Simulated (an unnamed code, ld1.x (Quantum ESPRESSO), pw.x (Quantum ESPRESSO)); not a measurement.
platinum (Pt): does the TM potential hold in the solid?

```
Element                 : Pt (Z = 78)
Generator               : ld1.x (Quantum ESPRESSO) 7.5
Type                    : norm-conserving Troullier–Martins (Kleinman–Bylander form)
Functional              : PBEsol
Relativity              : scalar-relativistic
Frozen core             : [Xe] 4f14
Valence charge          : 10
Reference configuration : 5d9 6s1 6p0
Partial waves           : 6s (bound): rc 2.15 bohr; 6p (bound, empty): rc 3.90 bohr; 5d (bound): rc 1.25 bohr
Local potential         : all-electron potential smoothed inside 2.40 bohr (lloc = -2)
Core correction         : none
```

Atomic tests: cutoffs needed: 40 Ry and 80 Ry (the cutoffs (Ry, on a coarse ladder) from which the occupation-weighted sum of valence levels, in a spherical-Bessel basis at the reference potential, stays within 10 and 1 mRy of its value at 400 Ry); ghost test: no extra level below or beside the all-electron valence levels (s, p, d, f tested) (spherical-Bessel basis up to 400 Ry, 20 bohr box); configuration tests: 1 of 7 tests not solved or not reliable.

Crystal test: fcc Pt in pw.x 7.5, no spin, 14³ k-points, Fermi–Dirac smearing 0.01 Ry, cutoffs 100/400 Ry. The lattice is a test structure that the element need not adopt, and mesh and smearing are coarse.

pw.x input:

```
&control
  calculation='scf', prefix='x', pseudo_dir='./', outdir='./tmp', tstress=.true., disk_io='none'
/
&system
  ibrav=0, nat=1, ntyp=1, ecutwfc=100, ecutrho=400, nbnd=12,
  occupations='smearing', smearing='fd', degauss=0.01
/
&electrons
  conv_thr=1e-09, mixing_beta=0.4, electron_maxstep=70
/
ATOMIC_SPECIES
Pt 1.0 Pt.UPF
CELL_PARAMETERS angstrom
  0.00000000 1.95969314 1.95969314
  1.95969314 0.00000000 1.95969314
  1.95969314 1.95969314 0.00000000
ATOMIC_POSITIONS crystal
Pt 0.0000 0.0000 0.0000
K_POINTS automatic
14 14 14 0 0 0
```

```bash
pw.x < Pt.scf.in > Pt.scf.out
```

**Question.** How does the run end?

**Answer.** It converges; the pressure is 9.26 GPa against 0.22 GPa from all-electron LAPW. The largest radius (3.90 bohr) exceeds half the bond length (2.62 bohr), so the spheres overlap, which is one possible source of error among others. This is a poor potential for the solid. Atomic configuration tests: 1 of 7 tests not solved or not reliable. The log shows:

```
     number of electrons       =        10.00
     number of Kohn-Sham states=           12
     kinetic-energy cutoff     =     100.0000  Ry
     charge density cutoff     =     400.0000  Ry
     scf convergence threshold =      1.0E-09
     Exchange-correlation= PBESOL
     number of k points=   104  Fermi-Dirac smearing, width (Ry)=  0.0100
     iteration #  1     ecut=   100.00 Ry     beta= 0.40
     total energy              =     -52.78147418 Ry
     estimated scf accuracy    <       0.08578632 Ry
     iteration #  2     ecut=   100.00 Ry     beta= 0.40
     total energy              =     -52.79027043 Ry
     estimated scf accuracy    <       0.00343641 Ry
     iteration #  3     ecut=   100.00 Ry     beta= 0.40
     total energy              =     -52.79086819 Ry
     estimated scf accuracy    <       0.00014423 Ry
     iteration #  4     ecut=   100.00 Ry     beta= 0.40
     total energy              =     -52.79087086 Ry
     estimated scf accuracy    <       0.00000140 Ry
     iteration #  5     ecut=   100.00 Ry     beta= 0.40
     total energy              =     -52.79087097 Ry
     estimated scf accuracy    <       0.00000008 Ry
     iteration #  6     ecut=   100.00 Ry     beta= 0.40
     total energy              =     -52.79087098 Ry
     estimated scf accuracy    <          1.4E-09 Ry
     iteration #  7     ecut=   100.00 Ry     beta= 0.40
     the Fermi energy is    17.7465 ev
!    total energy              =     -52.79087098 Ry
     estimated scf accuracy    <          1.4E-10 Ry
     smearing contrib. (-TS)   =      -0.00640726 Ry
     The total energy is F=E-TS. E is the sum of the following terms:
     one-electron contribution =      14.14527042 Ry
     hartree contribution      =       3.99424576 Ry
     xc contribution           =      -9.02131578 Ry
     ewald contribution        =     -61.90266413 Ry
     convergence has been achieved in   7 iterations
          total   stress  (Ry/bohr**3)                   (kbar)     P=       92.58
     Message from routine punch:
     Nothing written, as per user request (disk_io='none')
```

One of the runs behind this took 3.4 s (wall time) on one thread of Arm Neoverse V1. The machine was shared with other jobs, which can slow a run.
